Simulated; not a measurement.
# AlAs (F-43m): how far a G0W0 gap depends on its settings

How well converged is a G0W0 gap of AlAs built on the zincblende prototype?

Code: an electronic-structure code. G0W0, plane waves. No spin polarisation and no zero-point or thermal motion.

6 further runs of the same task are left out: 2 for a known fault of the program, 4 that didn't finish.

## (1) The system as given

The cell was relaxed beforehand with r2SCAN.

The symmetry is F-43m (No. 216, cubic); conventional cell a = 5.678 Å, 22.88 Å³ an atom. Around Al lie 4 As at 2.46 Å; around As lie 4 Al at 2.46 Å.

The structure in full:

```xyz
2
Lattice="0.0000 2.8389 2.8389 2.8389 0.0000 2.8389 2.8389 2.8389 0.0000" Properties=species:S:1:pos:R:3 pbc="T T T"
Al    0.0000    0.0000    0.0000
As    1.4195    1.4195    1.4195
```

## (2) From PBE, 8 empty bands, 80 eV

The input, input.yaml:

```yaml
crystal:
  lattice:
    - [0.0, 2.8389246378, 2.8389246378]
    - [2.8389246378, 0.0, 2.8389246378]
    - [2.8389246378, 2.8389246378, 0.0]
  atoms:
    - { symbol: Al, position: [0.0, 0.0, 0.0] }
    - { symbol: As, position: [0.25, 0.25, 0.25] }
kpoints:
  mp_grid: { grid: [4, 4, 4] }
hamiltonian:
  xc: pbe
scf:
  occupations: { method: fixed }
gw:
  n_empty_bands: 8
  ecut_chi: 80
  qp_bands: [v1, c1]
  qp_kpoints: band_edges
  screening: { model: contour_deformation }
```

The run is started by

```
dft run input.yaml --threads 4 --pin off --max-ram 3686MiB --backend cpu --events-out ev --progress --plain --runs-dir out
```

Standard output:

```text
Warning: RAYON_NUM_THREADS=4 ignored (pool sized by the plan → 4); use --threads N
Engine: dft, aarch64-unknown-linux-gnu
Pseudopotentials: kind: paw
Pseudopotential: Al, paw, valence charge 3, recommended cutoff 420 eV (normal), Al.paw
Pseudopotential: As, paw, valence charge 15, recommended cutoff 420 eV (normal), As.paw
Functional definition: PBE
  parameter kappa = 0.804
  parameter beta = 0.06672455060314922
  exchange = pbe_x(kappa = kappa, mu = beta*pi^2/3)
  correlation = pbe_c(beta = beta)
Crystal: 2 atoms, lattice volume = 45.761 Å³
Basis set: ecut = 420 eV, 893 PW (Γ)
Bands: 13, of which v1, the nominal top of the filled ones, is band 9 counted from 1 (8 counted from 0)
Symmetry: 24 space group operations
Space group: F-43m (ITA 216), of the structure as read, at distance tolerance 3.6e-5 Å
k-points: 8 of 64 (time reversal used)
Non-local potential: Al, projectors of the file, l = 0: 2, l = 1: 2, l = 2: 1
Non-local potential: As, projectors of the file, l = 0: 2, l = 1: 2, l = 2: 3, l = 3: 1
PAW form: soft (Blöchl's): semilocal exchange-correlation on the pseudo side does not see the compensation charge
PAW one-centre angular grid: Al, 110 points (default); XC on 64 Gauss nodes
PAW one-centre angular grid: As, 590 points (default); XC on 64 Gauss nodes
Initial density: superposition of atomic densities (neutral atoms: chi_scale 0, normalization atom), corrected by the library's trained network
Initial wavefunctions: pseudopotential atomic-orbital guess
Functional: x = pbe(κ = 0.804, μ = 0.2195149727645171), c = pbe(β = 0.06672455060314922)
SCF iter   1: F=—  HF=-5394.493251 eV  |F-HF|=—  |Δ(HF+E_count)|=         —  Δρ=5.27e-4  dr2=4.43e-5  ethr=1.77e-3  ⟨swp⟩=4.8  Hψ=539  notcnv=0  defer=11
preconditioner: auto → none  [insulator: Δε(μ)=1.435 eV  Ē_g=9.785 eV  n_scr=14 (ndim 8)  ℏωp=15.5 eV  f_vac=0.006  ε∞_Penn≈3.5]
SCF iter   2: F=—  HF=-5394.493075 eV  |F-HF|=—  |Δ(HF+E_count)|=   1.76e-4  Δρ=3.59e-4  dr2=2.98e-5  ethr=2.46e-7  ⟨swp⟩=2.0  Hψ=259  notcnv=0  defer=12
SCF iter   3: F=—  HF=-5394.493094 eV  |F-HF|=—  |Δ(HF+E_count)|=   1.86e-5  Δρ=1.71e-4  dr2=6.20e-6  ethr=1.65e-7  ⟨swp⟩=2.0  Hψ=176  notcnv=0  defer=12
SCF iter   4: F=—  HF=-5394.493106 eV  |F-HF|=—  |Δ(HF+E_count)|=   1.27e-5  Δρ=5.30e-5  dr2=3.94e-7  ethr=3.44e-8  ⟨swp⟩=2.1  Hψ=176  notcnv=0  defer=16
SCF iter   5: F=—  HF=-5394.493108 eV  |F-HF|=—  |Δ(HF+E_count)|=   1.28e-6  Δρ=3.11e-5  dr2=2.73e-7  ethr=2.19e-9  ⟨swp⟩=2.0  Hψ=176  notcnv=0  defer=16
SCF iter   6: F=—  HF=-5394.493107 eV  |F-HF|=—  |Δ(HF+E_count)|=   3.31e-7  Δρ=1.68e-5  dr2=7.82e-8  ethr=5.56e-10  ⟨swp⟩=4.2  Hψ=560  notcnv=0
SCF iter   7: F=-5394.493107 eV  HF=-5394.493107 eV  |F-HF|=1.58e-10  |Δ(HF+E_count)|=   9.77e-8  Δρ=3.84e-7  dr2=4.35e-11  ethr=4.34e-10  ⟨swp⟩=3.1  Hψ=249  notcnv=0
SCF 1 converged in 7 iterations: F = -5394.493107 eV  dr2 = 4.35e-11
NSCF: frozen V_eff on 8 k-points
G₀W₀ screening: q 1/8
G₀W₀ screening: q 2/8 (q-point 5)
G₀W₀ screening: q 3/8 (q-point 6)
G₀W₀ screening: q 4/8 (q-point 2)
G₀W₀ screening: q 5/8 (q-point 4)
G₀W₀ screening: q 6/8 (q-point 8)
G₀W₀ screening: q 7/8 (q-point 3)
G₀W₀ screening: q 8/8 (q-point 7)
G₀W₀ self-energy: k 1/5
G₀W₀ self-energy: k 2/5
G₀W₀ self-energy: k 3/5
G₀W₀ self-energy: k 4/5
G₀W₀ self-energy: k 5/5
NSCF: frozen V_eff on 1 k-points
SCF converged after 7 iterations
Free energy (F): -5394.493107 eV
Harris-Foulkes:  -5394.493107 eV  (|F-HF|=1.58e-10)
Internal energy: -5394.493107 eV  (E = F + TS)
E sigma→0 (E₀):  -5394.493107 eV
Fermi energy:    6.308047 eV
--- Per-component energies (eV) ---
  E_band       = -266.660393
  E_kinetic    = 126.973146
  E_local      = -2121.920756  (includes V_loc(G=0)·N_el)
  E_nonlocal   = -659.995270
  E_hartree    = 1134.642212
  E_xc         = -119.049990
  E_vxc        = -108.388134  (∫ρ·V_xc dr)
  E_paw        = -2303.179440  (= ΣΔE_a)
  E_vpaw       = 227.386108  (= ΣTr[D̂ρ^β])
  E_aug_tail   = 0.000006  (compensation charges beyond the density's cutoff)
  E_ewald      = -1451.963017
  E_smearing   = -0.000000  (= −TS)
  E_closure    = 0.000000  (closes the sum)
  Σ components = -5394.493107   (vs F -5394.493107, Δ=0.00e0)
--- Band table (eV; the first three rows and the last of 8) ---
  k-point 0: bands = ["-28.0124", "-28.0124", "-28.0124", "-28.0022", "-28.0022", "-5.5054", "6.3080", "6.3080", "6.3080", "8.2841", "10.5681", "10.5681", "10.5681"]
  k-point 1: bands = ["-28.0123", "-28.0120", "-28.0120", "-28.0021", "-28.0021", "-4.9342", "2.9351", "5.8325", "5.8325", "8.8759", "11.1898", "11.1898", "12.7042"]
  k-point 2: bands = ["-28.0121", "-28.0116", "-28.0116", "-28.0020", "-28.0020", "-4.1029", "0.7716", "5.4888", "5.4888", "8.4059", "10.9667", "10.9667", "14.0337"]
  k-point 7: bands = ["-28.0121", "-28.0117", "-28.0106", "-28.0024", "-28.0017", "-3.5286", "1.2363", "3.1627", "3.5106", "10.6204", "11.8970", "11.9656", "12.3467"]
--- G₀W₀: contour deformation, 6 samples at zero and on the imaginary axis and 2 off it, 64 q-points, 8 empty bands' worth ---
  eigenvalues of the whole cell's RPA ε∞ on this k-mesh (on a slab, of 1 + 4πα/V) = 14.4595, 14.4595, 14.4595; static W/v taken at q = 0 is 0.069159
  bands read: the sum over 17 bands ends inside a degenerate multiplet in 3 slots, whose members it reads at an even weight; the widest, k=0: bands 17 to 19 (counted from 1) at 1/3 each
  gw.qp_kpoints: band_edges: 5 of 8 stored k-points solved, in 1 pass; an edge of the gap read off the rows below is read off those points alone
    valence top: of the k-points left out ik 5 came nearest to being solved in a further pass, in band 9 (counted from 1, as in the quasiparticle table): it holds the edge there only if its correction is more favourable than any solved in that band by at least 0.892 eV; those differ by 0.337 eV
    conduction bottom: of the k-points left out ik 3 came nearest to being solved in a further pass, in band 10 (counted from 1, as in the quasiparticle table): it holds the edge there only if its correction is more favourable than any solved in that band by at least 1.133 eV; those differ by 0.624 eV
    ik  band        ε_KS         Σx   Σc(E_QP)       V_xc       Z   E_QP_lin       E_QP  E_QP is
     0     9      6.3080   -15.9476     2.4994   -13.9118  0.7827     6.7692     6.7717  root
     0    10      8.2841    -9.3235    -3.0736   -13.7884  0.7925     9.7075     9.6754  root
     1     9      5.8325   -15.7730     2.5504   -13.6058  0.7775     6.2138     6.2156  root
     1    10      8.8759    -7.8245    -3.1131   -12.1548  0.7902    10.1179    10.0932  root
     2     9      5.4888   -15.8185     2.6598   -13.4839  0.7731     5.8126     5.8140  root
     2    10      8.4059    -7.7792    -3.0128   -11.9443  0.7928     9.5782     9.5582  root
     4     9      4.7063   -15.4688     2.8028   -12.8696  0.7631     4.9092     4.9099  root
     4    10      8.8555    -5.9554    -3.0768    -9.9888  0.7941     9.8263     9.8121  root
     6     9      4.1525   -15.4387     2.9836   -12.5815  0.7538     4.2785     4.2788  root
     6    10      7.7442    -5.3435    -2.9595    -9.0706  0.7982     8.5196     8.5119  root
```

Run time: 1.3 s. Hardware: 4 threads of Arm Neoverse V1, shared host; peak memory 0.28 GiB.

The run ends with 1.74 eV on its mesh, which is not to be quoted. So few empty bands can't build the screening or the self-energy.

## (3) From PBE, 30 empty bands, 40 eV

input.yaml: that of step 2 with these lines changed.

```diff
@@ -15,4 +15,4 @@
 gw:
-  n_empty_bands: 8
-  ecut_chi: 80
+  n_empty_bands: 30
+  ecut_chi: 40
   qp_bands: [v1, c1]
```

The run is started by

```
dft run input.yaml --threads 4 --pin off --max-ram 3686MiB --backend cpu --events-out ev --progress --plain --runs-dir out
```

Standard output:

```text
Warning: RAYON_NUM_THREADS=4 ignored (pool sized by the plan → 4); use --threads N
[... 9 set-up lines as earlier in the session ...]
Crystal: 2 atoms, lattice volume = 45.761 Å³
Basis set: ecut = 420 eV, 893 PW (Γ)
Bands: 13, of which v1, the nominal top of the filled ones, is band 9 counted from 1 (8 counted from 0)
[... 2 set-up lines as earlier in the session ...]
k-points: 8 of 64 (time reversal used)
[... 8 set-up lines as earlier in the session ...]
SCF iter   1: F=—  HF=-5394.493251 eV  |F-HF|=—  |Δ(HF+E_count)|=         —  Δρ=5.27e-4  dr2=4.43e-5  ethr=1.77e-3  ⟨swp⟩=4.8  Hψ=539  notcnv=0  defer=11
preconditioner: auto → none  [insulator: Δε(μ)=1.435 eV  Ē_g=9.785 eV  n_scr=14 (ndim 8)  ℏωp=15.5 eV  f_vac=0.006  ε∞_Penn≈3.5]
SCF iter   2: F=—  HF=-5394.493075 eV  |F-HF|=—  |Δ(HF+E_count)|=   1.76e-4  Δρ=3.59e-4  dr2=2.98e-5  ethr=2.46e-7  ⟨swp⟩=2.0  Hψ=259  notcnv=0  defer=12
SCF iter   3: F=—  HF=-5394.493094 eV  |F-HF|=—  |Δ(HF+E_count)|=   1.86e-5  Δρ=1.71e-4  dr2=6.20e-6  ethr=1.65e-7  ⟨swp⟩=2.0  Hψ=176  notcnv=0  defer=12
SCF iter   4: F=—  HF=-5394.493106 eV  |F-HF|=—  |Δ(HF+E_count)|=   1.27e-5  Δρ=5.30e-5  dr2=3.94e-7  ethr=3.44e-8  ⟨swp⟩=2.1  Hψ=176  notcnv=0  defer=16
SCF iter   5: F=—  HF=-5394.493108 eV  |F-HF|=—  |Δ(HF+E_count)|=   1.28e-6  Δρ=3.11e-5  dr2=2.73e-7  ethr=2.19e-9  ⟨swp⟩=2.0  Hψ=176  notcnv=0  defer=16
SCF iter   6: F=—  HF=-5394.493107 eV  |F-HF|=—  |Δ(HF+E_count)|=   3.31e-7  Δρ=1.68e-5  dr2=7.82e-8  ethr=5.56e-10  ⟨swp⟩=4.2  Hψ=560  notcnv=0
SCF iter   7: F=-5394.493107 eV  HF=-5394.493107 eV  |F-HF|=1.58e-10  |Δ(HF+E_count)|=   9.77e-8  Δρ=3.84e-7  dr2=4.35e-11  ethr=4.34e-10  ⟨swp⟩=3.1  Hψ=249  notcnv=0
SCF 1 converged in 7 iterations: F = -5394.493107 eV  dr2 = 4.35e-11
NSCF: frozen V_eff on 8 k-points
G₀W₀ screening: q 1/8
G₀W₀ screening: q 2/8 (q-point 5)
G₀W₀ screening: q 3/8 (q-point 6)
G₀W₀ screening: q 4/8 (q-point 2)
G₀W₀ screening: q 5/8 (q-point 4)
G₀W₀ screening: q 6/8 (q-point 8)
G₀W₀ screening: q 7/8 (q-point 3)
G₀W₀ screening: q 8/8 (q-point 7)
G₀W₀ self-energy: k 1/5
G₀W₀ self-energy: k 2/5
G₀W₀ self-energy: k 3/5
G₀W₀ self-energy: k 4/5
G₀W₀ self-energy: k 5/5
NSCF: frozen V_eff on 1 k-points
SCF converged after 7 iterations
Free energy (F): -5394.493107 eV
Harris-Foulkes:  -5394.493107 eV  (|F-HF|=1.58e-10)
Internal energy: -5394.493107 eV  (E = F + TS)
E sigma→0 (E₀):  -5394.493107 eV
Fermi energy:    6.308047 eV
--- Per-component energies (eV) ---
  E_band       = -266.660393
  E_kinetic    = 126.973146
  E_local      = -2121.920756  (includes V_loc(G=0)·N_el)
  E_nonlocal   = -659.995270
  E_hartree    = 1134.642212
  E_xc         = -119.049990
  E_vxc        = -108.388134  (∫ρ·V_xc dr)
  E_paw        = -2303.179440  (= ΣΔE_a)
  E_vpaw       = 227.386108  (= ΣTr[D̂ρ^β])
  E_aug_tail   = 0.000006  (compensation charges beyond the density's cutoff)
  E_ewald      = -1451.963017
  E_smearing   = -0.000000  (= −TS)
  E_closure    = 0.000000  (closes the sum)
  Σ components = -5394.493107   (vs F -5394.493107, Δ=0.00e0)
--- Band table (eV; the first three rows and the last of 8) ---
  k-point 0: bands = ["-28.0124", "-28.0124", "-28.0124", "-28.0022", "-28.0022", "-5.5054", "6.3080", "6.3080", "6.3080", "8.2841", "10.5681", "10.5681", "10.5681"]
  k-point 1: bands = ["-28.0123", "-28.0120", "-28.0120", "-28.0021", "-28.0021", "-4.9342", "2.9351", "5.8325", "5.8325", "8.8759", "11.1898", "11.1898", "12.7042"]
  k-point 2: bands = ["-28.0121", "-28.0116", "-28.0116", "-28.0020", "-28.0020", "-4.1029", "0.7716", "5.4888", "5.4888", "8.4059", "10.9667", "10.9667", "14.0337"]
  k-point 7: bands = ["-28.0121", "-28.0117", "-28.0106", "-28.0024", "-28.0017", "-3.5286", "1.2363", "3.1627", "3.5106", "10.6204", "11.8970", "11.9656", "12.3467"]
--- G₀W₀: contour deformation, 6 samples at zero and on the imaginary axis and 2 off it, 64 q-points, 30 empty bands' worth ---
  eigenvalues of the whole cell's RPA ε∞ on this k-mesh (on a slab, of 1 + 4πα/V) = 14.9773, 14.9773, 14.9773; static W/v taken at q = 0 is 0.066768
  bands read: the sum over 39 bands ends inside a degenerate multiplet in 1 slot, whose members it reads at an even weight; the widest, k=0: bands 38 to 40 (counted from 1) at 2/3 each
  gw.qp_kpoints: band_edges: 5 of 8 stored k-points solved, in 1 pass; an edge of the gap read off the rows below is read off those points alone
    valence top: of the k-points left out ik 5 came nearest to being solved in a further pass, in band 9 (counted from 1, as in the quasiparticle table): it holds the edge there only if its correction is more favourable than any solved in that band by at least 0.892 eV; those differ by 0.234 eV
    conduction bottom: of the k-points left out ik 3 came nearest to being solved in a further pass, in band 10 (counted from 1, as in the quasiparticle table): it holds the edge there only if its correction is more favourable than any solved in that band by at least 1.133 eV; those differ by 0.594 eV
    ik  band        ε_KS         Σx   Σc(E_QP)       V_xc       Z   E_QP_lin       E_QP  E_QP is
     0     9      6.3080   -15.9476     1.9971   -13.9118  0.7760     6.2693     6.2693  root
     0    10      8.2841    -9.3235    -3.6771   -13.7884  0.7833     9.0804     9.0719  root
     1     9      5.8325   -15.7730     2.0772   -13.6058  0.7716     5.7423     5.7424  root
     1    10      8.8759    -7.8245    -3.7311   -12.1548  0.7801     9.4803     9.4752  root
     2     9      5.4888   -15.8185     2.2070   -13.4839  0.7678     5.3610     5.3613  root
     2    10      8.4059    -7.7792    -3.6083   -11.9443  0.7832     8.9667     8.9627  root
     4     9      4.7063   -15.4688     2.3816   -12.8696  0.7589     4.4879     4.4887  root
     4    10      8.8555    -5.9554    -3.7022    -9.9888  0.7833     9.1882     9.1867  root
     6     9      4.1525   -15.4387     2.5847   -12.5815  0.7506     3.8787     3.8800  root
     6    10      7.7442    -5.3435    -3.5338    -9.0706  0.7887     7.9380     7.9376  root
```

It took 1.6 s on 4 threads of Arm Neoverse V1, shared host; peak memory 0.29 GiB.

With 30 empty bands and 40 eV for the screening, the 4×4×4 mesh shows 1.44 eV for PBE and 1.67 eV for the quasiparticles (+0.23 eV). The renormalisation factors Z of the two edge bands lie between 0.75 and 0.79.

[end of part 1 of 2]
